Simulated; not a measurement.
Level of theory: DFT PBE, scalar-relativistic, plane waves, PAW. All cells share a 420 eV cutoff and Γ-centred k meshes spaced about 0.3 Å⁻¹ or finer (0.25 for metals, 2π included). No spin polarisation.

All energies are static (0 K, no zero-point motion).

Two relaxed structures of Cd6Te:

A.

```yaml
crystal:
  lattice:
    - [5.86386, 0.00000, 0.00000]
    - [-2.93193, 5.07825, 0.00000]
    - [0.00000, 0.00000, 6.14109]
  atoms:
    - { symbol: Cd, position: [0.50000, 0.00000, 0.00000] }
    - { symbol: Cd, position: [0.00000, 0.50000, 0.00000] }
    - { symbol: Cd, position: [0.50000, 0.50000, 0.00000] }
    - { symbol: Cd, position: [0.00000, 0.00000, 0.00000] }
    - { symbol: Cd, position: [0.33333, 0.66667, 0.50000] }
    - { symbol: Cd, position: [0.66667, 0.33333, 0.50000] }
    - { symbol: Te, position: [0.00000, 0.00000, 0.50000] }
```

B.

```yaml
crystal:
  lattice:
    - [5.32783, 0.00000, 0.00000]
    - [-2.66392, 4.61404, 0.00000]
    - [0.00000, 0.00000, 7.78595]
  atoms:
    - { symbol: Cd, position: [0.65188, 0.65188, 0.31962] }
    - { symbol: Cd, position: [0.34812, 0.00000, 0.31962] }
    - { symbol: Cd, position: [0.00000, 0.65188, 0.68038] }
    - { symbol: Cd, position: [0.00000, 0.34812, 0.31962] }
    - { symbol: Cd, position: [0.65188, 0.00000, 0.68038] }
    - { symbol: Cd, position: [0.34812, 0.34812, 0.68038] }
    - { symbol: Te, position: [0.00000, 0.00000, 0.00000] }
```

Task: Which is lower in energy, and by how much?

Result: B is lower, by 72 meV/atom. A has space group P6/mmm (No. 191), 26.1 Å³/atom and no gap on its mesh; B has space group P-31m (No. 162), 27.3 Å³/atom and no gap. Counting Cd atoms around Te (those within 1.25 times the shortest such distance or 1.15 times the sum of covalent radii; a plus sign parts nearer from farther groups), A has Te 2+6 and B has Te 6. The lower one is the more open, so pressure narrows the difference. Both come from trial cells of a structure search, whose lowest cell (P4/mmm, 25.9 Å³/atom) lies 14 meV/atom below the lower of the two.

Spin–orbit coupling, which can matter for Te, is left out. Cells relaxed within their symmetry can be saddle points. Some structure types and database cells were kept out of the candidates from the start, so a known form may be missing.

Time and hardware: 3 of the runs behind this (PBE cell relaxation; inputs of 7 atoms) took 1.9 to 3.3 min of wall time each, on one thread of Intel Xeon Platinum 8175M (Skylake/Cascade Lake). Launch command: `dft run input.yaml --threads 1 --pin off --max-ram 2560MiB --backend cpu --events-out ev --progress --plain --runs-dir out`. The hosts were shared, so the times are rough. The program was a development build.
